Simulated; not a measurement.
An ordered 4-atom cell of Mg2SO on the zincblende lattice (R3m), relaxed with r2SCAN: 8 runs in a plane-wave code, each a construction of maximally localised Wannier functions. Space group R3m (No. 160), trigonal; conventional cell a = 3.594 Å, c = 18.089 Å, 16.86 Å³ an atom. Around O lie 4 Mg at 1.96–2.15 Å; around S lie 4 Mg at 2.34–2.43 Å; around Mg lie 3 O at 2.15 Å and 1 S at 2.43 Å; around Mg lie 1 O at 1.96 Å and 3 S at 2.34 Å. The cell comes from a prototype generator: it can be a known phase or a hypothetical one. Spin polarisation is off.

```
O S Mg
1.0
     1.79712    1.03757    6.02967
    -1.79712    1.03757    6.02967
     0.00000   -2.07514    6.02967
O S Mg
1 1 2
Direct
  0.00111 0.00111 0.00111
  0.50261 0.50261 0.50261
  0.63672 0.63672 0.63672
  0.10956 0.10956 0.10956
```

Windows count from the top of the filled bands; a dash means that no such window was set (without an outer window there is no disentanglement).

```tsv
functional	SCF mesh	trial orbitals	functions	mesh	window (eV)	frozen (eV)	Ω total (Å²)	Ω invariant (Å²)	largest spread (Å²)	least projectability	interpolation miss of the model's filled bands (eV, to the nearest computed level)
PBE	6×6×6	O s, O p, S s, S p	8	6×6×6	–	–	8.46	7.12	1.36	0.91	0.025
PBE	6×6×6	O s, O p, S s, S p	8	4×4×4	–	–	8.10	6.77	1.32	0.91	0.089
PBE	6×6×6	O s, O p, S s, S p	8	8×8×8	–	–	8.60	7.26	1.38	0.91	0.009
PBE	6×6×6	O p, S p	6	6×6×6	–	–	8.64	8.55	1.95	0.87	0.024
r2SCAN	6×6×6	O s, O p, S s, S p	8	6×6×6	–	–	8.22	6.88	1.33	0.92	0.018
r2SCAN	6×6×6	O p, S p	6	6×6×6	–	–	8.38	8.31	1.89	0.89	0.017
HSE06	6×6×6	O s, O p, S s, S p	8	6×6×6	–	–	8.15	6.83	1.32	0.92	–
HSE06	6×6×6	O p, S p	6	6×6×6	–	–	8.33	8.26	1.88	0.89	–
```

For O s, O p, S s, S p with PBE the spread goes 8.10 Å² (4×4×4), 8.46 Å² (6×6×6), 8.60 Å² (8×8×8): finite differences on a coarse mesh understate it.

Timing: 8 timed runs behind this (inputs of 4 atoms) took 5.3 s to 9.2 min of wall time each (median 11 s), on 4 threads of Arm Neoverse N1. Launch command: `dft run input.yaml --threads 4 --pin off --max-ram 3686MiB --backend cpu --events-out ev --progress --plain --runs-dir out`. The hosts were shared, and the program was a development build.
